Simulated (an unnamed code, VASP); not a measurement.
**Mo: VASP beside the unnamed code**

```
CELL_PARAMETERS angstrom
0.00000 3.14256 3.14256
3.14256 0.00000 3.14256
3.14256 3.14256 0.00000
ATOMIC_POSITIONS crystal
Mo 0.00000 0.00000 0.00000
Mo 0.25000 0.25000 0.25000
```

Alike in both runs: task relaxation of cell and atoms; functional PBE; k mesh 11 × 11 × 11; occupations fermi-dirac, width 0.05 eV; no spin polarisation.

|  | VASP | unnamed code |
| --- | --- | --- |
| version | VASP 6.6.1 | unnamed code |
| potentials or method | VASP PAW PBE potentials, release 64 (Mo_sv) | PAW with the unnamed code's earlier generated frozen-core files (soft_1), scalar-relativistic |
| plane-wave cutoff (eV) | 600 | 420 |
| valence electrons in the cell | 28 | 28 |

```tsv
	VASP	unnamed code	unnamed code less VASP
relaxed volume (Å³/atom)	23.09	23.01	-0.085
relaxed cell length with the largest relative difference (Å)	4.027	4.022	-0.0050
energy change over the relaxation (meV/atom)	-553	-561	-8.1
```

Caveats: the volume moved by over 15 % (VASP).

Time and hardware:

- unnamed code: 14 s of wall time on 1 thread of an Arm Neoverse V2, started by `dft run input.yaml --threads 1 --pin off --max-ram 2048MiB --backend cpu --events-out ev --progress --plain --runs-dir out`.

Each run was timed once on a host shared with other jobs, which can slow it. The unnamed code's time covers its whole relaxation, of 6 steps. The unnamed code was a development build. These times show the scale of the cost.
